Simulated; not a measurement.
Computed with DFT PBE, scalar-relativistic, plane waves, PAW. All cells share a 420 eV cutoff and Γ-centred k meshes spaced at most about 0.3 Å⁻¹ (about 0.25 or finer for metals, 2π included). Spin is collinear in cells that carry moments; the others ran without spin or lost their moments.

All energies are static (0 K, no zero-point motion).

Two relaxed structures of ZrGa2Te3:

A. (no moments)

```
Zr Ga Te
1.0
     5.50083    0.00000    0.00000
    -2.75041    4.76386    0.00000
     0.00000    0.00000    5.95615
Zr Ga Te
1 2 3
Direct
  0.00000 0.00000 0.00000
  0.66667 0.33333 0.50000
  0.33333 0.66667 0.50000
  0.66667 0.33333 0.00000
  0.33333 0.66667 0.00000
  0.00000 0.00000 0.50000
```

B. (parallel moments up to 0.8 μB)

```
Zr Ga Te
1.0
     4.79871    0.00000    0.00000
    -2.39935    4.15580    0.00000
     0.00000    0.00000    9.87436
Zr Ga Te
1 2 3
Direct
  0.66667 0.33333 0.00000
  0.00000 0.00000 0.77372
  0.00000 0.00000 0.22628
  0.33333 0.66667 0.35419
  0.33333 0.66667 0.64580
  0.33333 0.66667 0.00000
```

**Question.** Which would you expect to be lower, and how large is the difference?

**Answer.** A is lower, by 0.37 eV/atom. A has space group P6/mmm (No. 191), 26.0 Å³/atom and no gap on its mesh; B has space group P-6m2 (No. 187), 32.8 Å³/atom and no gap. Counting Te atoms around Ga and Zr (those within 1.25 times the shortest such distance or 1.15 times the sum of covalent radii, 1.27 where that leaves under three; a plus sign parts nearer from farther groups), A has Zr 8, Ga 5 and B has Zr 3, Ga 3+3. B holds Te–Te pairs (shortest 2.88 Å); in A the shortest Te–Te distance is 3.18 Å, near bonding range too. Their magnetic states differ too. The denser one is the lower, and pressure would at first widen the difference. In A, around Zr lie 2 Te at 2.98 Å and 6 Te at 3.18 Å; Ga has 2 Te at 2.98 Å, 3 Ga at 3.18 Å and 3 Te at 3.18 Å; around Te on a site of symmetry -6m2 lie 2 Ga at 2.98 Å, 3 Te at 3.18 Å and 3 Zr at 3.18 Å; 1 more site not described. In B, Zr has 3 Te at 2.77 Å and 6 Ga at 3.56 Å; Ga has 3 Te at 3.04 Å, 3 Zr at 3.56 Å and 3 Te at 3.56 Å; around Te on a site of symmetry 3m lie 1 Te at 2.88 Å, 3 Ga at 3.04 Å and 1 Te at 3.50 Å; 1 more site not described. Both come from invented guesses.

These runs have no spin–orbit coupling, which can matter for Te. Another magnetic order may lie lower. Cells relaxed within their symmetry can be saddle points.
